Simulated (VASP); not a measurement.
HgS:

```
CELL_PARAMETERS angstrom
3.64617 0.00000 0.00000
-1.82308 3.15767 0.00000
0.00000 0.00000 5.86498
ATOMIC_POSITIONS crystal
Hg 0.33333 0.66667 0.00000
S 0.66667 0.33333 0.50000
```

The cell was built by a generator and needn't be a form met in nature.

* Program: VASP 6.6.1
* Task: relaxation of cell and atoms
* Functional: PBEsol0
* Potentials or basis: VASP PAW PBE potentials, release 64 (Hg, S)
* Cutoff: 600 eV
* k mesh: 4 × 4 × 3
* Occupations: fermi-dirac, width 0.05 eV
* Spin: no spin polarisation

At the start: pressure -9.8 GPa; volume 33.76 Å³/atom.

How do energy, volume and symmetry change on relaxing?

Over 13 steps the energy falls by 921.1 meV/atom and the volume is 18.77 Å³/atom (-44.4 %); space group P-6m2 (No. 187, to 0.05 Å).

Step by step:
| step | energy change (eV) | largest force (eV/Å) | pressure (GPa) | volume (Å³) |
| --- | --- | --- | --- | --- |
| 1 | 0.0000 | 0.0000 | -9.79 | 67.53 |
| 2 | -1.2496 | 0.0000 | -11.01 | 49.30 |
| 3 | 13.1648 | 0.0000 | 255.21 | 14.64 |
| 4 | -1.6191 | 0.0000 | -9.28 | 43.83 |
| 5 | -1.2380 | 0.0000 | 31.67 | 30.21 |
| 6 | -1.8144 | 0.0000 | -4.02 | 39.48 |
| 7 | -1.8414 | 0.0000 | 0.71 | 37.19 |
| 8 | -1.8417 | 0.0000 | -0.47 | 37.69 |
| 9 | -1.8421 | 0.0000 | -0.41 | 37.70 |
| 10 | -1.8421 | 0.0000 | -0.39 | 37.70 |
| 11 | -1.8422 | 0.0000 | 0.23 | 37.44 |
| 12 | -1.8423 | 0.0000 | 0.03 | 37.53 |
| 13 | -1.8423 | 0.0000 | -0.02 | 37.54 |

Final structure:
```xyz
2
Lattice="3.0481 0.0000 0.0000 -1.5241 2.6397 0.0000 0.0000 0.0000 4.6656" Properties=species:S:1:pos:R:3 pbc="T T T"
Hg    0.0000    1.7598    0.0000
S     1.5241    0.8799    2.3328
```

Caveat: the k mesh is coarse (spacing up to 0.50 Å⁻¹), so the values aren't converged, least of all with exact exchange; the volume moved by over 15 % at a fixed basis, so the end points are rough; the PAW data sets were made with another functional, which shifts forces and pressure a little.

The PBEsol0 cell relaxation behind this (2 atoms in its input) took 30 min of wall time on one MPI rank of Intel Xeon Platinum 8488C (Sapphire Rapids). The command was `mpirun -np 1 vasp_std > vasp.out`. The host was shared, so the time is rough.
